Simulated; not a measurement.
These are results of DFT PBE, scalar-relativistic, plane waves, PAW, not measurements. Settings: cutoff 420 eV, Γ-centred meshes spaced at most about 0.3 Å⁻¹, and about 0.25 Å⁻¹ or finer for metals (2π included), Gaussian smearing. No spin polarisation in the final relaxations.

These are static total energies at zero pressure.

Two forms of MgCdTeS were relaxed alike.

A.

```
CELL_PARAMETERS angstrom
3.97899 0.00000 0.00000
0.00000 3.97899 0.00000
0.00000 0.00000 17.59984
ATOMIC_POSITIONS crystal
Mg 0.50000 0.00000 0.06160
Mg 0.00000 0.50000 0.93840
Cd 0.00000 0.50000 0.29528
Cd 0.50000 0.00000 0.70472
Te 0.00000 0.00000 0.50000
Te 0.50000 0.50000 0.50000
S 0.00000 0.50000 0.07811
S 0.50000 0.00000 0.92189
```

B.

```
CELL_PARAMETERS angstrom
4.09037 0.00000 0.00000
0.00000 4.09037 0.00000
0.00000 0.00000 15.29151
ATOMIC_POSITIONS crystal
Mg 0.00000 0.50000 0.93067
Mg 0.50000 0.00000 0.06933
Cd 0.00000 0.00000 0.50000
Cd 0.50000 0.50000 0.50000
Te 0.50000 0.00000 0.63190
Te 0.00000 0.50000 0.36810
S 0.00000 0.50000 0.08971
S 0.50000 0.00000 0.91029
```

Question: Which form is favoured at zero pressure, and by what margin per atom?

Answer: B is lower, by 238 meV/atom. A has space group P4/nmm (No. 129), 34.8 Å³/atom and no gap on its mesh; B has space group P4/nmm (No. 129), 32.0 Å³/atom and a gap of 0.64 eV. The shortest distance is 2.46 Å (Mg–S) in A and 2.43 Å (Mg–S) in B. A holds Te–Te nets (shortest 2.81 Å); in B the shortest Te–Te distance is 4.09 Å. In A, Mg has 1 S at 2.46 Å and 4 S at 2.83 Å; Cd has 1 S at 3.82 Å, 4 Cd at 3.98 Å and 4 Te at 4.12 Å; Te is surrounded by 4 Te at 2.81 Å, 4 Te at 3.98 Å and 4 Cd at 4.12 Å; around S lie 1 Mg at 2.46 Å, 4 Mg at 2.83 Å and 1 Cd at 3.82 Å. In B, Mg has 1 S at 2.43 Å and 4 S at 2.91 Å; around Cd lie 4 Te at 2.87 Å and 4 Cd at 2.89 Å; Te has 4 Cd at 2.87 Å; around S lie 1 Mg at 2.43 Å and 4 Mg at 2.91 Å. Both come from invented guesses. A third cell relaxed alike, in P3m1, lies 217 meV/atom below the lower of the two.

Weakly bound directions are ill-defined at this level, which has no dispersion term (P4/nmm at 34.8 Å³/atom, P4/nmm at 32.0 Å³/atom), and this can change margins and order among such cells. Spin–orbit coupling, which can matter for Te, is left out. Kohn–Sham gaps at this level usually fall short of measured ones. The missing spin–orbit coupling can work the other way here. Cells relaxed within their symmetry can be saddle points.

Timing: 3 of the runs behind this (PBE cell relaxation; inputs of 4 to 8 atoms) took 9.8 s to 2.3 min of wall time each, on one thread of AMD EPYC 9R45 (Zen 5). Launch command: `dft run input.yaml --threads 1 --pin off --max-ram 2560MiB --backend cpu --events-out ev --progress --plain --runs-dir out`. The hosts were shared, and the program was a development build.
